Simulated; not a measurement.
Here is an unrelaxed guess for SiS2.

```cif
data_structure
_symmetry_space_group_name_H-M 'P4_2/mmc'
_symmetry_Int_Tables_number 131
_cell_length_a 5.6289
_cell_length_b 5.6289
_cell_length_c 9.8972
_cell_angle_alpha 90.000
_cell_angle_beta 90.000
_cell_angle_gamma 90.000
_cell_volume 313.59
loop_
_atom_site_label
_atom_site_type_symbol
_atom_site_symmetry_multiplicity
_atom_site_Wyckoff_symbol
_atom_site_fract_x
_atom_site_fract_y
_atom_site_fract_z
_atom_site_occupancy
Si1 Si 2 d 0.50000 0.00000 0.00000 1
Si2 Si 2 e 0.00000 0.00000 0.25000 1
S1 S 8 o 0.27748 0.00000 0.09328 1
```

Theory: DFT PBE, scalar-relativistic, plane waves, PAW. Plane waves to 420 eV, a k mesh through Γ of 4×4×2 on the computed 12-atom cell and Gaussian smearing (0.10 eV); no spin polarisation.

The zero of energy is the elements' standard structures at the same level; no fitted shifts are applied.

**Question.** How far from equilibrium is it?

**Answer.** The pressure is 85.0 GPa (the mean over three directions, positive in compression), the largest force is 36.99 eV/Å, and the energy is +5.56 eV/atom against the elements. The shortest distance is 1.56 Å, so close that the PAW spheres overlap strongly and these values are rough.

**Question.** Is it a good guess?

**Answer.** A poor one: relaxing gains about 5.5 eV/atom in 18 ionic steps and ends at +0.070 eV/atom on the finer mesh. The symmetry stays P4_2/mmc (No. 131). The volume per atom grows by 41.1 %, from 26.1 to 36.9 Å³. The shortest distance goes from 1.56 Å (Si–S) to 2.18 Å (Si–S). The ratio c/a of the conventional cell changes by a factor of 0.75. Conventional cell: a = 6.937 Å, c = 9.194 Å. Si on a site of symmetry mmm is surrounded by 4 S at 2.20 Å; Si on a site of symmetry -4m2 is surrounded by 4 S at 2.18 Å; S has 2 Si at 2.18–2.20 Å.

The last run used a 6×6×4 mesh (in the run's order of axes) for its 12-atom cell and Gaussian smearing of 0.01 eV. The reference form of S is held partly by dispersion forces, which this level lacks. The relaxation can't lower the symmetry of the start, and the grade says only how near the guess is to its own end. A structure relaxed within its symmetry needn't be a true minimum.

Wall times with 12 atoms in the input, where recorded: PBE single point, 10 s; PBE cell relaxation (2 runs), 96 s to 2.6 min each. They ran on one thread of Arm Neoverse V2. Launch command: `dft run input.yaml --threads 1 --pin off --max-ram 2560MiB --backend cpu --events-out ev --progress --plain --runs-dir out`. This isn't a like-for-like benchmark. The hosts were shared, so the times are rough. The program was a development build.
